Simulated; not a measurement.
## Ba₂HN: from a trial structure to a relaxed crystal

Method: DFT PBE, scalar-relativistic, plane waves, PAW. Cutoff 420 eV, Γ-centred k mesh, Gaussian smearing, no spin polarisation in the final step.

The start puts Ba₂HN on the sites of a reported NbSnS2 cell (P6_3/mmc, No. 194), with N in place of Nb, H in place of Sn, Ba in place of S, at a guessed volume.

```
Ba H N
1.0
     3.46988    0.00000    0.00000
    -1.73494    3.00500    0.00000
     0.00000    0.00000   18.13231
Ba H N
4 2 2
Direct
  0.00000 0.00000 0.16000
  0.00000 0.00000 0.66000
  0.00000 0.00000 0.34000
  0.00000 0.00000 0.84000
  0.00000 0.00000 0.00000
  0.00000 0.00000 0.50000
  0.33333 0.66667 0.25000
  0.66667 0.33333 0.75000
```

Cell and atoms relax at zero pressure; the relaxation can't lower the symmetry of the start. After a coarse first stage the cell is made exact in the group found at 0.06 Å.

The zero of energy is the elements' standard structures at the same level (H₂, N₂ as molecules); no fitted shifts are applied.

Problem. Which crystal results?

Solution. It keeps P6_3/mmc (No. 194). Conventional cell: a = 3.966 Å, c = 16.081 Å. Around Ba lie 1 H at 2.48 Å, 3 N at 2.76 Å and 1 Ba at 3.08 Å; H is coordinated by 2 Ba at 2.48 Å; N has 6 Ba at 2.76 Å.

```
Ba H N
1.0
     3.96586    0.00000    0.00000
    -1.98293    3.43453    0.00000
     0.00000    0.00000   16.08062
Ba H N
4 2 2
Direct
  0.00000 0.00000 0.15422
  0.00000 0.00000 0.65422
  0.00000 0.00000 0.34578
  0.00000 0.00000 0.84578
  0.00000 0.00000 0.00000
  0.00000 0.00000 0.50000
  0.33333 0.66667 0.25000
  0.66667 0.33333 0.75000
```

Problem. What are its volume, energy, density and gap?

Solution. The volume per atom is 27.38 Å³, the density is 4.39 g/cm³ and the energy over the elements is -0.255 eV/atom. The gap on the 12×12×2 mesh is 0.75 eV.

The final run used a 12×12×2 mesh on its 8-atom cell and 0.02 eV smearing. A structure relaxed within its symmetry needn't be a true minimum. The steps took of the order of 90 core-seconds in all.

Cost: 3 runs of about 1.5 core-minutes in all, on Arm Neoverse V2 (shared hosts).